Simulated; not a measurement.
Relaxed sheet of LaTeI:

```
CELL_PARAMETERS angstrom
4.41330 0.00000 0.00000
-2.20665 3.82203 0.00000
0.00000 0.00000 32.00000
ATOMIC_POSITIONS crystal
La 0.00000 0.00000 0.50438
Te 0.33333 0.66667 0.56007
I 0.33333 0.66667 0.43555
```

Theory: DFT PBE+D3(BJ), scalar-relativistic, plane waves, PAW. Settings: cutoff 420 eV, Γ-centred mesh 9×9×1 on the computed 3-atom cell, Gaussian smearing of 0.02 eV; no spin polarisation. No periodic images along c.

Atoms relax at each strain; gaps are the least on the k mesh and, where one was run, the band path; stress is positive in compression. Unstrained, the thickness is 3.985 Å; its gap was read on the k mesh alone and doesn't compare with the rows, so it is left out.

(1) How does it respond to biaxial strain?

Spin-orbit coupling is left out, which matters for the bands of heavy elements. Empty f levels come out too low without a Hubbard U and can form the conduction band's edge or flat bands above it. The sheet is a generated trial structure of the 1H type, which may not exist.

Results:

(1) 
| strain (%) | ΔE (meV/cell) | σxx (N/m) | σyy (N/m) | gap | thickness (Å) |
| --- | --- | --- | --- | --- | --- |
| -4 | 72.0 | 1.85 | 1.85 | 1.70 eV | 4.110 |
| -2 | 17.3 | 0.86 | 0.86 | 1.87 eV | 4.046 |
| +2 | 16.9 | -0.77 | -0.77 | 1.95 eV | 3.926 |
| +4 | 65.3 | -1.45 | -1.45 | 1.92 eV | 3.871 |
| +7 | 192.3 | -2.33 | -2.33 | 1.83 eV | 3.798 |

The stresses at ±2 % give slopes of 41 (xx) and 41 N/m (yy), which are C11 + C12 and C22 + C12 of the sheet. The energy agrees: (ΔE₊ + ΔE₋)/(ε²·A) with A = 16.87 Å² is 81 N/m, against their sum of 81 N/m.

Wall time of the runs with 3 atoms in the input, where recorded: PBE+D3(BJ) cell relaxation, 51 s; PBE+D3(BJ) relaxation (5 runs), 55 to 66 s each. They ran on 2 threads of Arm Neoverse V1. Launch command: `dft run input.yaml --threads 2 --pin off --max-ram 5632MiB --backend cpu --events-out ev --progress --plain --runs-dir out`. The times give a sense of scale, and aren't a controlled comparison. The hosts were shared, and the program was a development build.
